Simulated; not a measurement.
# A strain series on CuCl (zincblende): xy shear, engineering strain (angle)

CuCl (zincblende), relaxed with r2SCAN, then strained (xy shear, engineering strain (angle); angles, axes as in the cell below) with the atoms relaxed again within the symmetry that is left. Space group F-43m (No. 216), cubic; a = 5.358 Å in the conventional setting, 19.22 Å³ an atom. Around Cu lie 4 Cl at 2.32 Å; around Cl lie 4 Cu at 2.32 Å. The values are computed, spin-unpolarised, and not measurements.

```
CELL_PARAMETERS angstrom
0.00000 2.67876 2.67876
2.67876 0.00000 2.67876
2.67876 2.67876 0.00000
ATOMIC_POSITIONS crystal
Cu 0.00000 0.00000 0.00000
Cl 0.25000 0.25000 0.25000
```

Gaps are the least over each mesh (PBE 8×8×8, r2SCAN 8×8×8, HSE06 6×6×6 when unstrained) and the special points, which keep their unstrained names; stress is the change from the unstrained cell, compression positive.

```tsv
strain (%)	gap, PBE (eV)	gap, r2SCAN (eV)	gap, HSE06 (eV)	edges, HSE06	xy stress, r2SCAN (GPa)	energy rise, r2SCAN (meV/atom)
-1.56	0.582	0.955	2.394	Γ	+0.24	0.2
0.0	0.596	0.970	2.409	Γ	0.00	0.0
+0.5	0.591	0.965	2.404	Γ	-0.07	0.0
+1.0	0.587	0.961	2.400	Γ	-0.16	0.1
+3.0	0.571	0.943	2.380	Γ	-0.43	0.7
+3.27	0.569	0.941	2.378	Γ	-0.47	0.9
```

Problem. Estimate the row for a strain of +1.92 %.

Solution.
```tsv
strain (%)	gap, PBE (eV)	gap, r2SCAN (eV)	gap, HSE06 (eV)	edges, HSE06	xy stress, r2SCAN (GPa)	energy rise, r2SCAN (meV/atom)
+1.92	0.578	0.951	2.389	Γ	-0.26	0.3
```

The meshes of the hybrids are coarse, so their gaps aren't converged to the digits shown.

Wall-clock times with 2 atoms in the input: PBE single point (7 runs), 0.76 to 3.8 s each; r2SCAN single point (7 runs), 1.4 to 8.3 s each; HSE06 single point (7 runs), 16 to 58 s each. They ran on 4 threads of various Arm Neoverse processors (where recorded). The times give a sense of scale, and aren't a controlled comparison. Some hosts were shared, so the times are rough. The program was a development build.
